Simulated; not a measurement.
Level of theory: DFT PBE, scalar-relativistic, plane waves, PAW. Cutoff 420 eV, Γ-centred meshes of about 0.25 Å⁻¹ or finer for metals and 0.3 Å⁻¹ for insulators (2π included), Gaussian smearing. Collinear spin where magnetic atoms keep a moment.

These are static total energies at zero pressure.

Two relaxed structures of Yb3NbN4:

A. (no moments)

```xyz
8
Lattice="4.6637 0.0000 0.0000 0.0000 4.6637 0.0000 0.0000 0.0000 4.6637" Properties=species:S:1:pos:R:3 pbc="T T T"
Yb    0.0000    2.3318    0.0000
Yb    0.0000    0.0000    2.3318
Yb    2.3318    0.0000    0.0000
Nb    2.3318    2.3318    2.3318
N     2.3318    0.0000    2.3318
N     2.3318    2.3318    0.0000
N     0.0000    2.3318    2.3318
N     0.0000    0.0000    0.0000
```

B. (ferromagnetic moments up to 0.3 μB)

```xyz
8
Lattice="3.3267 0.0000 0.0000 0.0000 3.3267 0.0000 0.0000 0.0000 9.3697" Properties=species:S:1:pos:R:3 pbc="T T T"
Yb    1.6634    1.6634    7.0870
Yb    0.0000    0.0000    4.6849
Yb    1.6634    1.6634    2.2827
Nb    0.0000    0.0000    0.0000
N     0.0000    0.0000    2.1208
N     1.6634    1.6634    0.0000
N     0.0000    0.0000    7.2489
N     1.6634    1.6634    4.6849
```

Task: Which arrangement of the elements on these sites is preferred, and by what margin?

Result: They are level within the accuracy (6 meV/atom apart, with B the lower in these runs). The two share one framework of sites and differ in which element sits where. A has Yb and Nb ordered on rock salt sites, space group Pm-3m (No. 221), 12.7 Å³/atom and no gap on its mesh; B has Yb and Nb ordered on rock salt sites, space group P4/mmm (No. 123), 13.0 Å³/atom and no gap. Counting N atoms around Nb and Yb (those within 1.25 times the shortest such distance or 1.15 times the sum of covalent radii; a plus sign parts nearer from farther groups), A has Yb 6, Nb 6 and B has Yb 6, Nb 2+4. Their magnetic states differ too, which can make part of the margin. In A, Yb has 6 N at 2.33 Å, 4 Nb at 3.30 Å and 8 Yb at 3.30 Å; around Nb lie 6 N at 2.33 Å and 12 Yb at 3.30 Å; N on a site of symmetry 4/mmm is surrounded by 2 Nb at 2.33 Å and 4 Yb at 2.33 Å; 1 more site not described. In B, Yb on a site of symmetry 4mm is surrounded by 6 N at 2.28–2.40 Å and 4 Nb at 3.28 Å; Nb is surrounded by 2 N at 2.12 Å, 4 N at 2.35 Å and 8 Yb at 3.28 Å; N on a site of symmetry 4mm is surrounded by 1 Nb at 2.12 Å, 4 Yb at 2.36 Å and 1 Yb at 2.56 Å; 3 more sites not described. Both come from trial cells of a structure search.

For metals, differences of a few meV/atom aren't resolved. The 4f shell of Yb is treated without a Hubbard U. Trial moments fell under 0.15 μB along the way in Pm-3m; another start might hold them. Cells relaxed within their symmetry can be saddle points.

Run times: 3 of the runs behind this (PBE cell relaxation; inputs of 8 atoms) needed 2.4 to 7.7 min of wall time each, on one thread of AMD EPYC 7R43 (Zen 3). Launch command: `dft run input.yaml --threads 1 --pin off --max-ram 2560MiB --backend cpu --events-out ev --progress --plain --runs-dir out`. The hosts were shared, so the times are rough. The program was a development build.
